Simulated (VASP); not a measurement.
Here is a VASP 6.6.1 calculation.

Contents of POSCAR:

```
Ga2AsP
1.0
    0.0000000000     -2.8004517700     -2.8004517700
   -2.8004517700      0.0000000000     -2.8004517700
    2.8004517700      2.8004517700     -5.6009035400
Ga As P
2 1 1
Direct
    0.5000000000      0.5000000000      0.5000000000
    0.0000000000      0.0000000000      0.0000000000
    0.8750000000      0.8750000000      0.3750000000
    0.3750000000      0.3750000000      0.8750000000
```

File INCAR.step1:

```
ALGO     = Normal         # electronic algorithm
EDIFF    = 1E-6           # SCF threshold, eV
ENCUT    = 520            # plane-wave cutoff, eV
GGA      = PS             # functional
ISIF     = 2              # what is computed and relaxed
ISMEAR   = 0              # smearing method
LASPH    = T              # aspherical terms in the spheres
LCHARG   = T              # write CHGCAR
LREAL    = F              # projectors in reciprocal space
LWAVE    = F              # write WAVECAR
NBANDS   = 26             # bands
NELM     = 60             # most SCF steps
PREC     = Accurate       # precision mode
SIGMA    = 0.02           # smearing width, eV
```

Contents of KPOINTS.step1:

```
k-points
0
Gamma
  7 7 7
```

INCAR.step2

```
ALGO     = Normal         # electronic algorithm
EDIFF    = 1E-6           # SCF threshold, eV
ENCUT    = 520            # plane-wave cutoff, eV
GGA      = PS             # functional
ICHARG   = 11             # starting density
ISIF     = 2              # what is computed and relaxed
ISMEAR   = 0              # smearing method
LASPH    = T              # aspherical terms in the spheres
LCHARG   = F              # write CHGCAR
LREAL    = F              # projectors in reciprocal space
LWAVE    = F              # write WAVECAR
NBANDS   = 26             # bands
NELM     = 60             # most SCF steps
PREC     = Accurate       # precision mode
SIGMA    = 0.05           # smearing width, eV
```

The input KPOINTS.step2:

```
path GLB1,BZGX,QFP1Z,LP
15
line-mode
reciprocal
 0.0000000000  0.0000000000  0.0000000000  G
 0.0000000000 -0.5000000000  0.0000000000  L

 0.0000000000 -0.5000000000  0.0000000000  L
 0.3750000000 -0.3125000000  0.1875000000  B1

 0.3125000000 -0.3125000000  0.5000000000  B
 0.0000000000  0.0000000000  0.5000000000  Z

 0.0000000000  0.0000000000  0.5000000000  Z
 0.0000000000  0.0000000000  0.0000000000  G

 0.0000000000  0.0000000000  0.0000000000  G
 0.3437500000 -0.3437500000  0.0000000000  X

 0.3437500000 -0.3125000000  0.3437500000  Q
 0.5000000000  0.0000000000  0.5000000000  F

 0.5000000000  0.0000000000  0.5000000000  F
 0.4687500000  0.0000000000  0.6562500000  P1

 0.4687500000  0.0000000000  0.6562500000  P1
 0.0000000000  0.0000000000  0.5000000000  Z

 0.0000000000 -0.5000000000  0.0000000000  L
 0.0000000000 -0.4687500000  0.3437500000  P
```

Potentials or basis: VASP PAW PBE potentials, release 64 (Ga_d, As, P).

The run is started by

```sh
$ cat potpaw_PBE.64/Ga_d/POTCAR potpaw_PBE.64/As/POTCAR potpaw_PBE.64/P/POTCAR > POTCAR
$ cp INCAR.step1 INCAR
$ cp KPOINTS.step1 KPOINTS
$ mpirun -np 1 vasp_std > vasp.out
$ cp INCAR.step2 INCAR
$ cp KPOINTS.step2 KPOINTS
$ mpirun -np 1 vasp_std > vasp.out
```

Problem. What does it give for the band gap along the path?

Solution. 0.87 eV, direct.

Problem. What does it give for the band gap on the k mesh?

Solution. 0.87 eV, direct.

Levels at the corners of the path, in eV from the valence-band top:
```
point  band 14  band 15  band 16  band 17  band 18  band 19  band 20  band 21  band 22  band 23
    Γ    -1.12    -1.12    -0.02     0.00     0.00     0.87     1.17     3.75     3.75     3.75
    L    -6.08    -3.20    -3.18    -2.02    -1.98     2.18     2.29     4.63     4.71     6.21
    L    -6.08    -3.20    -3.18    -2.02    -1.98     2.18     2.29     4.63     4.71     6.21
   B1    -6.35    -3.76    -3.66    -2.12    -2.07     2.50     2.54     5.13     5.43     6.31
    B    -6.35    -3.76    -3.66    -2.12    -2.07     2.50     2.54     5.13     5.43     6.31
    Z    -3.97    -0.76    -0.76    -0.56    -0.56     1.60     1.65     4.48     4.48     4.72
    Z    -3.97    -0.76    -0.76    -0.56    -0.56     1.60     1.65     4.48     4.48     4.72
    Γ    -1.12    -1.12    -0.02     0.00     0.00     0.87     1.17     3.75     3.75     3.75
    Γ    -1.12    -1.12    -0.02     0.00     0.00     0.87     1.17     3.75     3.75     3.75
    X    -6.34    -3.95    -3.53    -2.29    -1.99     2.20     3.50     4.26     5.46     6.31
    Q    -6.34    -3.95    -3.53    -2.29    -1.99     2.20     3.50     4.26     5.46     6.31
    F    -6.53    -2.63    -2.63    -1.11    -1.11     1.16     1.48     1.65     4.61     4.61
    F    -6.53    -2.63    -2.63    -1.11    -1.11     1.16     1.48     1.65     4.61     4.61
   P1    -6.40    -2.72    -2.54    -1.84    -1.26     1.55     1.86     2.05     4.40     4.93
   P1    -6.40    -2.72    -2.54    -1.84    -1.26     1.55     1.86     2.05     4.40     4.93
    Z    -3.97    -0.76    -0.76    -0.56    -0.56     1.60     1.65     4.48     4.48     4.72
    L    -6.08    -3.20    -3.18    -2.02    -1.98     2.18     2.29     4.63     4.71     6.21
    P    -6.40    -2.72    -2.54    -1.84    -1.26     1.55     1.86     2.05     4.40     4.93
```

Caveat: the log is that of the step along the path at fixed density, whose energy, stress, charges and moments have no meaning. A hybrid or GW would open this gap; PBEsol tends to underestimate it.

The PBEsol band structure behind this (4 atoms in its input) took 3.7 min of wall time on one MPI rank of AMD EPYC 7R13 (Zen 3). The host was shared with other jobs, which can slow a run.
